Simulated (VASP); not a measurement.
Input of a VASP 6.6.1 run:

Contents of INCAR:

```
SYSTEM = Ag
PREC = Accurate
ENCUT = 520
EDIFF = 1E-7
ISMEAR = 1
SIGMA = 0.1
LREAL = .False.
LASPH = .True.
NELM = 60
ALGO = Normal
ISIF = 2
LWAVE = .False.
LCHARG = .False.
GGA = PE
KPAR = 4
```

KPOINTS

```
regular mesh
0
Gamma
  18 18 3
  0 0 0
```

File POSCAR:

```
Ag                                      
1.0
    2.9307737300      0.0000000000      0.0000000000
   -1.4653869200      2.5381245400      0.0000000000
    0.0000000000      0.0000000000     28.7155989000
  Ag            
    12
Direct
     0.0000000000000000    0.0000000000000000    0.0000000000000000
     0.3333330000000032    0.6666669999999968    0.0834312426443876
     0.6666669999999968    0.3333330000000032    0.1666854917250878
     0.0000000000000000    0.0000000000000000    0.2500000100000008
     0.3333330000000032    0.6666669999999968    0.3333145282749068
     0.6666669999999968    0.3333330000000032    0.4165687773556141
     0.0000000000000000    0.0000000000000000    0.5000000499999970
     0.6666669999999968    0.3333330000000032    0.5834312926443846
     0.3333330000000032    0.6666669999999968    0.6666855517250928
     0.0000000000000000    0.0000000000000000    0.7500000599999979
     0.6666669999999968    0.3333330000000032    0.8333145782749108
     0.3333330000000032    0.6666669999999968    0.9165688273556182
```

Potentials or basis: VASP PAW PBE potentials, release 64 (Ag).

Launch:

```console
$ cat potpaw_PBE.64/Ag/POTCAR > POTCAR
$ mpirun -np 4 vasp_std > vasp.out
```

Question: What does it give for the band gap on the k mesh?

Answer: None (metal or under the smearing width).

Question: What does it give for the largest force?

Answer: 0.007 eV/Å.

Question: Estimate the pressure.

Answer: 0.1 GPa.

Forces in eV/Å, atoms in the order of the input:
```
Ag   0.000  0.000  0.000
Ag   0.000  0.000  0.001
Ag   0.000  0.000  0.007
Ag   0.000  0.000  0.000
Ag   0.000  0.000 -0.007
Ag   0.000  0.000 -0.001
Ag   0.000  0.000  0.000
Ag   0.000  0.000  0.001
Ag   0.000  0.000  0.007
Ag   0.000  0.000  0.000
Ag   0.000  0.000 -0.007
Ag   0.000  0.000 -0.001
```

Time and hardware: the PBE single point behind this (12 atoms in its input) needed 2.7 min (wall time) on 4 MPI ranks of Intel Xeon 6975P-C (Granite Rapids). The host was shared with other jobs, which can slow a run.
